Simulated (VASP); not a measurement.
The system is BP.

```xyz
4
Lattice="3.1994 0.0000 0.0000 -1.5997 2.7707 0.0000 0.0000 0.0000 5.3056" Properties=species:S:1:pos:R:3 pbc="T T T"
B     0.0000    1.8472    4.9718
B     1.5997    0.9236    2.3190
P     0.0000    1.8472    2.9866
P     1.5997    0.9236    0.3338
```

The cell was built by a generator and needn't be a form met in nature.

Base run:

| Quantity | Value |
| --- | --- |
| Program | VASP 6.6.1 |
| Functional | PBE |
| Potentials or basis | VASP PAW PBE potentials, release 64 (B, P) |
| Cutoff | 520 eV |
| k mesh | 12 × 12 × 6 |
| Occupations | gaussian, width 0.02 eV |
| Spin | no spin polarisation |

Its results: band gap on the k mesh 1.07 eV, indirect (least direct gap 2.73 eV); pressure -0.2 GPa; largest force 0.005 eV/Å.

The run is repeated on the same cell with these changes: functional from PBE to LDA; potentials or basis from VASP PAW PBE potentials, release 64 (B, P) to VASP PAW LDA potentials, release 64 (B, P). What comes out?

Band gap on the k mesh 0.95 eV, indirect (least direct gap 2.71 eV); pressure -6.3 GPa; largest force 0.015 eV/Å.

A k mesh can miss the band edges.

Wall times with 4 atoms in the input: LDA single point, 43 s; PBE single point, 48 s. They ran on one MPI rank of Intel Xeon Platinum 8259CL (Skylake/Cascade Lake). Launch command: `mpirun -np 1 vasp_std > vasp.out`. This isn't a like-for-like benchmark. The hosts were shared with other jobs.
